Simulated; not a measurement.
# Two states of TiClO

```yaml
crystal:
  lattice:
    - [3.89846, 0.02923, 0.04643]
    - [0.02607, 3.43434, -0.02571]
    - [0.09836, -0.06109, 8.48544]
  atoms:
    - { symbol: Ti, position: [0.99975, 0.46978, 0.11486] }
    - { symbol: Ti, position: [0.51478, 0.96562, 0.87851] }
    - { symbol: Cl, position: [0.97891, 0.00342, 0.29656] }
    - { symbol: Cl, position: [0.42684, 0.49543, 0.70895] }
    - { symbol: O, position: [0.96431, 0.98671, 0.94674] }
    - { symbol: O, position: [0.48761, 0.54287, 0.05387] }
```

Level: PBE, with U_eff = 4.03 eV on Ti d (all-electron-ortho-atomic projectors); 420 eV; 5×5×2 (shifted by 0, 0, 0.5 steps) mesh; fermi-dirac occupations (width 0.0369 eV); the program, fixed geometry.

State A: Ti1 down, Ti2 up (collinear spin). State B: Ti1 up, Ti2 up (collinear spin).

Which state is lower, and how do they differ?

They are level within 1 meV an atom.

```tsv
state	free energy (meV/atom)	largest moment in a small sphere (μB)	net moment (μB/cell)	gap on mesh (eV)	pressure (GPa)	largest force (eV/Å)
A	0.8	0.70	0.00	2.94	7.5	3.63
B	0.0	0.70	2.00	2.77	7.4	3.62
```

Origin: a strained cell with displaced atoms, so it need not be a known compound. Caveats: an odd or shifted mesh can miss the band edges, so this level's true gap may be smaller; atoms or cell far from equilibrium.

Timing: of two timed runs behind this (inputs of 6 atoms), the shorter took 16 s of wall time and the longer 56 s, on one thread (processor not recorded). The program was a development build.
